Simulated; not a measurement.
Computed with DFT PBE, scalar-relativistic, plane waves, PAW. Settings: cutoff 420 eV, Γ-centred meshes spaced at most about 0.3 Å⁻¹, and about 0.25 Å⁻¹ or finer for metals (2π included), Gaussian smearing. No spin polarisation.

Temperature and zero-point effects are left out.

Two relaxed structures of TaTi₄:

A.

```xyz
5
Lattice="0.0000 2.3117 11.5744 1.6309 0.0000 11.5744 1.6309 2.3117 0.0000" Properties=species:S:1:pos:R:3 pbc="T T T"
Ti    1.6309    2.3117    4.6510
Ti    1.6309    2.3117   13.8856
Ti    1.6309    2.3117    9.2632
Ti    1.6309    2.3117   18.4978
Ta    0.0000    0.0000    0.0000
```

B.

```xyz
10
Lattice="2.9298 0.0000 0.0000 -1.4649 2.5372 0.0000 0.0000 0.0000 23.7408" Properties=species:S:1:pos:R:3 pbc="T T T"
Ti    0.0000    1.6915    1.1785
Ti    1.4649    0.8457    3.4947
Ti    1.4649    0.8457    8.3757
Ti    0.0000    1.6915   20.2461
Ti    1.4649    0.8457   22.5623
Ti    1.4649    0.8457   13.0489
Ti    0.0000    1.6915   10.6919
Ti    0.0000    1.6915   15.3651
Ta    0.0000    1.6915    5.9352
Ta    1.4649    0.8457   17.8056
```

Problem. Which would you expect to be lower, and how large is the difference?

Solution. B is lower, by 31 meV/atom. A has Ti and Ta ordered on bcc sites, space group Fmmm (No. 69), 17.5 Å³/atom and no gap on its mesh; B has Ti and Ta ordered on hcp sites, space group P6_3/mmc (No. 194), 17.6 Å³/atom and no gap. Counting all near atoms (those within 1.25 times the shortest distance at each site; a plus sign parts nearer from farther groups), A has Ta 8+6, Ti 8+6 and B has Ta 12, Ti 12. Even the lower one lies +0.06 eV/atom against the reference forms of the elements (uncorrected), so neither is stable at this level. In A, Ti on its first site has 8 Ti at 2.80–2.85 Å and 6 Ti at 3.24–3.29 Å; Ti on its second site is surrounded by 2 Ta at 2.83 Å, 6 Ti at 2.83–2.85 Å, 4 Ti at 3.26–3.29 Å and 2 Ta at 3.27 Å; Ta is surrounded by 4 Ti at 2.83 Å, 4 Ta at 2.83 Å, 2 Ta at 3.26 Å and 4 Ti at 3.27 Å. In B, Ti on its first site is surrounded by 12 Ti at 2.87–2.93 Å; around Ti on its second site lie 9 Ti at 2.87–2.93 Å and 3 Ta at 2.97 Å; Ta has 6 Ta at 2.93 Å and 6 Ti at 2.97 Å. Both come from invented guesses.

Spin–orbit coupling, which can matter for Ta, is left out. Cells relaxed within their symmetry can be saddle points.
